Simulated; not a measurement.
Two free-standing sheets computed with a plane-wave code: CaSe (honeycomb monolayer, relaxed with r2SCAN, a = 4.767 Å); NaCl (honeycomb monolayer, relaxed with r2SCAN, a = 4.511 Å). These are one-electron levels of isolated sheets against the vacuum level; interface dipoles and quasiparticle corrections are left out. Simulated, non-magnetic, generated structures, which need not be known phases.

| level | CaSe valence top (eV) | CaSe conduction bottom (eV) | NaCl valence top (eV) | NaCl conduction bottom (eV) |
| --- | --- | --- | --- | --- |
| PBE | -5.18 | -2.17 | -6.76 | -1.68 |
| r2SCAN | -5.40 | -1.81 | -7.10 | -1.17 |
| HSE06 | -5.75 | -1.89 | -7.71 | -1.38 |
| PBE0 | -6.14 | -1.57 | -8.11 | -1.06 |

(1) Work out the band offsets of the pair with HSE06.

(2) Which type of alignment is that, and where do carriers collect?

(3) What is the lattice mismatch?

(4) Do the edges of NaCl straddle the water redox levels at pH 0, −4.44 and −5.67 eV?

Results:

(1) Valence offset: -5.75 − (-7.71) = 1.96 eV, with CaSe on top. Conduction offset: |-1.89 − (-1.38)| = 0.51 eV, with CaSe lower.

(2) Type I: both edges of CaSe lie inside the gap of NaCl, so electrons and holes collect in CaSe. All levels in the table give this type.

(3) (4.511 − 4.767)/4.767 = -5.4 %, so a stack forms a moiré pattern or strains both layers.

(4) The conduction bottom, -1.38 eV, lies 3.06 eV above H⁺/H₂, and the valence top, -7.71 eV, 2.04 eV below O₂/H₂O: yes, before overpotentials and solvation.

Spin-orbit coupling is left out.

Time and hardware: 12 timed runs behind this (inputs of 2 atoms) took 3.7 to 62 s of wall time each (median 24 s), on 2 threads of AMD EPYC 7R13 (Zen 3), plus one NVIDIA H100 GPU for 8 of the runs. For example: PBE band structure (2 runs), 3.7 to 5.7 s each on 2 threads; PBE0 single point (2 runs), 31 to 62 s each on one NVIDIA H100 GPU, with 2 threads. This isn't a like-for-like benchmark. The hosts were shared, so the times are rough. The program was a development build.
